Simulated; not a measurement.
Computed with DFT PBE, scalar-relativistic, plane waves, PAW. All cells share a 420 eV cutoff and Γ-centred k meshes spaced at most about 0.3 Å⁻¹ (2π included). No spin polarisation.

These are static total energies at zero pressure.

Compare these two cells of AlGaN2, each relaxed at this level.

A.

```
CELL_PARAMETERS angstrom
5.49463 0.00000 0.00000
0.00000 6.33993 0.00000
0.00000 0.00000 5.14152
ATOMIC_POSITIONS crystal
Al 0.08214 0.12512 0.00072
Al 0.58214 0.37488 0.00072
Al 0.41786 0.62512 0.50072
Al 0.91786 0.87488 0.50072
Ga 0.08491 0.62477 0.00107
Ga 0.91509 0.37523 0.50107
Ga 0.41509 0.12477 0.50107
Ga 0.58491 0.87523 0.00107
N 0.41130 0.13101 0.88628
N 0.92219 0.88088 0.87193
N 0.91130 0.36899 0.88628
N 0.42219 0.61912 0.87193
N 0.08870 0.63101 0.38628
N 0.57781 0.38088 0.37193
N 0.58870 0.86899 0.38628
N 0.07781 0.11912 0.37193
```

B.

```
CELL_PARAMETERS angstrom
3.17223 0.00000 0.00000
-1.58612 2.74724 0.00000
0.00000 0.00000 5.14278
ATOMIC_POSITIONS crystal
Al 0.00000 0.00000 0.99985
Ga 0.33333 0.66667 0.50187
N 0.00000 0.00000 0.37090
N 0.33333 0.66667 0.88738
```

Problem. Which is lower in energy, and by how much?

Solution. A is lower, by 6 meV/atom. A has Al and Ga ordered on wurtzite sites, space group Pna2_1 (No. 33), 11.2 Å³/atom and a gap of 2.86 eV on its mesh; B has Al and Ga ordered on wurtzite sites, space group P3m1 (No. 156), 11.2 Å³/atom and a gap of 2.69 eV. Counting N atoms around Al and Ga (those within 1.25 times the shortest such distance or 1.15 times the sum of covalent radii), A and B both have Al 4, Ga 4. Origin: A, invented; B, reached from a Materials Project cell, among other starts.

Kohn–Sham gaps at this level usually fall short of measured ones. Cells relaxed within their symmetry can be saddle points.
